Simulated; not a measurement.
A plane-wave DFT run (scalar-relativistic PAW potentials unless the input names others): input and command.

```yaml
crystal:
  lattice:
    - [3.4521495051, 0.0, 0.0]
    - [0.0, 3.7025839781, 3.0845528777]
    - [0.0, -3.7025839781, 3.0845528777]
  atoms:
    - { symbol: Mg, position: [0.7312553276, 0.5287169712, 0.0287169712] }
    - { symbol: Mg, position: [0.2687446724, 0.0287169712, 0.5287169712] }
    - { symbol: O, position: [0.5, 0.7683338411, 0.7683338411], spin: 1.19 }
    - { symbol: O, position: [0.7852414698, 0.2024368209, 0.7024368209], spin: 0.77 }
    - { symbol: O, position: [0.2147585302, 0.7024368209, 0.2024368209], spin: 0.77 }
    - { symbol: O, position: [0.5, 0.2683338411, 0.2683338411], spin: 1.19 }
basis:
  ecutwfc: 420
kpoints:
  mp_grid: { grid: [12, 8, 8] }
hamiltonian:
  xc: pbe
scf:
  occupations: { method: fermi_dirac, width: 0.025 }
output:
  forces: true
  eigenvalues: true
  stress: true
magnetization:
  spin_polarized: true
```

```bash
dft run input.yaml --threads 1 --pin off --max-ram 2560MiB --backend cpu --events-out ev --progress --plain --runs-dir out
```

Abridged log:
```
Pseudopotentials: kind: paw
Pseudopotential: Mg, paw, valence charge 10, recommended cutoff 420 eV (normal)
Pseudopotential: O, paw, valence charge 6, recommended cutoff 420 eV (normal)
Functional definition: PBE
Crystal: 6 atoms, lattice volume = 78.853 Å³
Basis set: ecut = 420 eV, 1529 PW (Γ), exchange–correlation on 48×72×72 points (8 copies of the dense FFT grid, shifted against one another)
Bands: 30, of which v1, the nominal top of the filled ones, is band 22 counted from 1 (21 counted from 0)
Symmetry: 4 space group operations
Space group: Aem2 (ITA 39), of the structure as read, at distance tolerance 4.3e-5 Å
Magnetic group: BNS 39.195 (UNI 293), of the structure as read, at distance tolerance 4.3e-5 Å
k-points: 147 of 768 (time reversal used)
Initial density: superposition of atomic densities (chi_scale 0.1, normalization cell, long waves kept (reshape's long-wave potential 0.01 eV rms))
Starting moments: Σ|m| = 3.92 μB on 4 of 6 sites
Initial wavefunctions: pseudopotential atomic-orbital guess
Functional: x = pbe(κ = 0.804, μ = 0.21951497), c = pbe(β = 0.06672455)
SCF iter   1: F=—  HF=-6115.138893 eV  |F-HF|=—  |Δ(HF+E_count)|=         —  Δρ=8.75e-2 (↑3.48e-2 ↓8.75e-2) dr2=9.38e0  dr2_m=1.06e0  M=3.973 μB ∫|m|=4.059 μB  β_m=0.30  ethr=3.10e-3  ⟨swp⟩=6.1  Hψ=41032  notcnv=0
spin=Collinear: Kerker preconditioning applied to the charge; magnetization (m = ρ↑ − ρ↓) channel mixes plain (no charge-response kernel on spin).
SCF iter   2: F=—  HF=-6114.089663 eV  |F-HF|=—  |Δ(HF+E_count)|=    1.05e0  Δρ=4.63e-2 (↑2.54e-2 ↓4.63e-2) dr2=2.29e0  dr2_m=3.23e-1  M=3.870 μB ∫|m|=3.945 μB  β_m=1.00  ethr=3.10e-3  ⟨swp⟩=2.6  Hψ=17011  notcnv=0  defer=800
spin-set hold released at iteration 2 (site moments show no strong build): the magnetisation degrees of freedom join the quasi-Newton model from the next iteration; the mixer history was kept
SCF iter   3: F=—  HF=-6113.852505 eV  |F-HF|=—  |Δ(HF+E_count)|=   2.37e-1  Δρ=2.28e-2 (↑1.89e-2 ↓2.28e-2) dr2=1.24e0  dr2_m=2.16e-2  M=3.999 μB ∫|m|=4.090 μB  β_m=0.29  ethr=3.10e-3  ⟨swp⟩=3.0  Hψ=15302  notcnv=0  defer=800
SCF iter   4: F=—  HF=-6113.499221 eV  |F-HF|=—  |Δ(HF+E_count)|=   3.53e-1  Δρ=1.66e-2 (↑1.66e-2 ↓1.23e-2) dr2=3.80e-1  dr2_m=9.41e-2  M=4.000 μB ∫|m|=4.116 μB  β_m=0.65  ethr=2.82e-3  ⟨swp⟩=3.2  Hψ=15968  notcnv=0  defer=806
SCF iter   5: F=—  HF=-6113.544918 eV  |F-HF|=—  |Δ(HF+E_count)|=   4.57e-2  Δρ=5.41e-3 (↑5.41e-3 ↓3.73e-3) dr2=5.60e-2  dr2_m=6.47e-3  M=4.000 μB ∫|m|=4.090 μB  β_m=0.64  ethr=8.63e-4  ⟨swp⟩=2.3  Hψ=15459  notcnv=0  defer=808
SCF iter   6: F=—  HF=-6113.539644 eV  |F-HF|=—  |Δ(HF+E_count)|=   5.27e-3  Δρ=3.13e-3 (↑2.92e-3 ↓3.13e-3) dr2=1.33e-2  dr2_m=3.19e-3  M=4.000 μB ∫|m|=4.092 μB  β_m=0.82  ethr=1.27e-4  ⟨swp⟩=3.2  Hψ=14421  notcnv=0  defer=809
SCF iter   7: F=—  HF=-6113.548362 eV  |F-HF|=—  |Δ(HF+E_count)|=   8.72e-3  Δρ=9.63e-4 (↑7.90e-4 ↓9.63e-4) dr2=7.82e-4  dr2_m=2.71e-4  M=4.000 μB ∫|m|=4.097 μB  β_m=0.80  ethr=3.03e-5  ⟨swp⟩=2.3  Hψ=12535  notcnv=0  defer=809
SCF iter   8: F=—  HF=-6113.549143 eV  |F-HF|=—  |Δ(HF+E_count)|=   7.81e-4  Δρ=5.04e-4 (↑4.04e-4 ↓5.04e-4) dr2=2.69e-4  dr2_m=8.70e-5  M=4.000 μB ∫|m|=4.097 μB  β_m=0.90  ethr=1.78e-6  ⟨swp⟩=2.0  Hψ=12321  notcnv=0  defer=809
SCF iter   9: F=—  HF=-6113.549651 eV  |F-HF|=—  |Δ(HF+E_count)|=   5.08e-4  Δρ=1.80e-4 (↑7.98e-5 ↓1.80e-4) dr2=4.42e-5  dr2_m=3.34e-6  M=4.000 μB ∫|m|=4.096 μB  β_m=0.95  ethr=6.12e-7  ⟨swp⟩=2.0  Hψ=13360  notcnv=0  defer=809
SCF iter  10: F=—  HF=-6113.549752 eV  |F-HF|=—  |Δ(HF+E_count)|=   1.01e-4  Δρ=3.40e-5 (↑2.82e-5 ↓3.40e-5) dr2=3.37e-6  dr2_m=1.02e-7  M=4.000 μB ∫|m|=4.096 μB  β_m=0.97  ethr=1.00e-7  ⟨swp⟩=2.0  Hψ=11089  notcnv=0  defer=809
SCF iter  11: F=—  HF=-6113.549757 eV  |F-HF|=—  |Δ(HF+E_count)|=   4.93e-6  Δρ=2.40e-5 (↑9.25e-6 ↓2.40e-5) dr2=7.65e-7  dr2_m=9.08e-8  M=4.000 μB ∫|m|=4.096 μB  β_m=0.99  ethr=7.66e-9  ⟨swp⟩=2.2  Hψ=12742  notcnv=0  defer=809
SCF iter  12: F=—  HF=-6113.549757 eV  |F-HF|=—  |Δ(HF+E_count)|=   2.97e-7  Δρ=1.22e-5 (↑5.50e-6 ↓1.22e-5) dr2=2.74e-7  dr2_m=1.38e-8  M=4.000 μB ∫|m|=4.096 μB  β_m=0.93  ethr=1.74e-9  ⟨swp⟩=2.8  Hψ=14413  notcnv=0  defer=809
SCF iter  13: F=-6113.549757 eV  HF=-6113.549757 eV  |F-HF|=1.20e-8  |Δ(HF+E_count)|=   4.45e-8  Δρ=2.19e-6 (↑2.08e-6 ↓2.19e-6) dr2=2.10e-8  dr2_m=1.09e-10  M=4.000 μB ∫|m|=4.096 μB  ethr=2.27e-10  ⟨swp⟩=9.6  Hψ=36161  notcnv=0
SCF 1 converged in 13 iterations: F = -6113.549757 eV  dr2 = 2.10e-8
SCF converged after 13 iterations
Magnetization: 4.0000 μB (24.0000 up, 20.0000 down)
Absolute magnetization: 4.0963 μB (∫|ρ↑−ρ↓|, with the PAW one-centre terms)
Spin contamination: 0.0170 ħ² per cell (⟨S²⟩ above its minimum at these occupations)
Per-site moments (μB) at R_I (Å): [(-0.00380157, 0.81821867), (-0.00380157, 0.81821867), (1.08094248, 0.83205581), (0.70156402, 0.81821867), (0.70156402, 0.81821867), (1.08094248, 0.83205581)]
Free energy (F): -6113.549757 eV
Harris-Foulkes:  -6113.549757 eV  (|F-HF|=1.20e-8)
Internal energy: -6113.548779 eV  (E = F + TS)
E sigma→0 (E₀):  -6113.549268 eV
Entropy (-TS):   -0.000978 eV (-0.163 meV/atom)
Fermi energy:    2.617910 eV
--- Forces (eV/Å), atoms counted from 1 ---
  atom   1  Mg    -0.00024015     0.00000000    -0.00001203
  atom   2  Mg     0.00024015     0.00000000    -0.00001203
  atom   3  O      0.00000000     0.00000000     0.00035507
  atom   4  O      0.00096985     0.00000000    -0.00035095
  atom   5  O     -0.00096985     0.00000000    -0.00035095
  atom   6  O      0.00000000     0.00000000     0.00035507
--- Stress (GPa, compression-positive) ---
       -0.011739       0.000000       0.000000
        0.000000       0.035531       0.000000
        0.000000       0.000000      -0.010752
  P = ⅓ Tr σ = 0.0043 GPa (0.043 kbar)
```

Apart from outputs, empty bands and the relaxation, which only the reference makes, the input differs from a reference run on usual settings in scf.occupations.method: "gaussian" → "fermi_dirac"; scf.occupations.width: 0.1 → 0.025. The reference, at the same geometry, ended its own course with pressure 0.01 GPa, largest force 0.001 eV/Å, no gap on the mesh. This run converged in 13 SCF iterations with an energy at zero smearing within 0.01 meV/atom of the reference's, pressure 0.00 GPa, largest force 0.001 eV/Å, no gap on the mesh.

Time: 80 s on 1 thread of Arm Neoverse V2, with other jobs on the host, peak memory 0.75 GiB.